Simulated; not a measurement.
Computed with DFT PBE, scalar-relativistic, plane waves, PAW. Several structures of TiIn5 were relaxed, and the powder pattern of one of them was computed from 10° to 70° in 2θ (λ = 1.5406 Å; lines under 1 % are left out).

Cu Kα1 powder pattern (kinematic, no thermal factors).
2θ (°) (relative intensity): 15.73 (39), 18.32 (5), 22.32 (56), 29.03 (9), 29.30 (62), 31.77 (100), 33.42 (12), 35.63 (10), 36.92 (5), 37.14 (30), 43.76 (81), 45.54 (36), 46.78 (9), 48.48 (2), 51.28 (11), 51.79 (2), 55.08 (40), 57.06 (1), 57.65 (2), 59.13 (2), 60.01 (2), 60.16 (14), 60.76 (7), 63.20 (2), 64.85 (3), 65.58 (6), 66.37 (11), 67.34 (3), 68.69 (1)

**Question.** Which structure gives it?
A. Space group P6/mmm (No. 191), hexagonal, a = 5.789 Å, c = 5.763 Å. Around Ti lie 6 In at 3.34 Å; around In on a site of symmetry mmm lie 4 In at 2.89 Å and 4 In at 3.33 Å; In on a site of symmetry -6m2 is surrounded by 9 In at 3.33–3.34 Å and 3 Ti at 3.34 Å.
B. Space group I4/mmm (No. 139), tetragonal, a = 7.961 Å, c = 6.092 Å. Around Ti lie 4 In at 2.76 Å and 2 In at 3.05 Å; around In on a site of symmetry m2m lie 1 Ti at 2.76 Å, 1 In at 2.87 Å and 2 In at 3.05 Å; In on a site of symmetry 4/mmm is surrounded by 4 In at 2.87 Å and 2 Ti at 3.05 Å.
C. Space group F-43m (No. 216), cubic, a = 8.474 Å. Ti is surrounded by 16 In at 3.51–3.67 Å; In on a site of symmetry 3m is surrounded by 6 In at 2.99–3.00 Å, 3 Ti at 3.51 Å and 3 In at 3.51 Å; around In on a site of symmetry -43m lie 12 In at 3.51 Å and 4 Ti at 3.67 Å.
D. Space group P-62m (No. 189), hexagonal, a = 6.040 Å, c = 4.676 Å. Around Ti lie 6 In at 2.98 Å and 6 In at 3.49 Å; In on a site of symmetry -6 has 6 In at 3.14 Å, 3 Ti at 3.49 Å and 3 In at 3.49 Å; around In on a site of symmetry m2m lie 2 Ti at 2.98 Å, 6 In at 3.14–3.19 Å and 4 In at 3.64 Å.

**Answer.** B. Its strongest line, at 2θ = 31.77°, has d = λ/(2 sin θ) = 2.815 Å and is the (2 2 0) reflection of the conventional I4/mmm cell with a = 7.961 Å, c = 6.092 Å. The others have their strongest lines at 34.7° (A); 35.1° (C); 35.4° (D).

The cells needn't be stable.
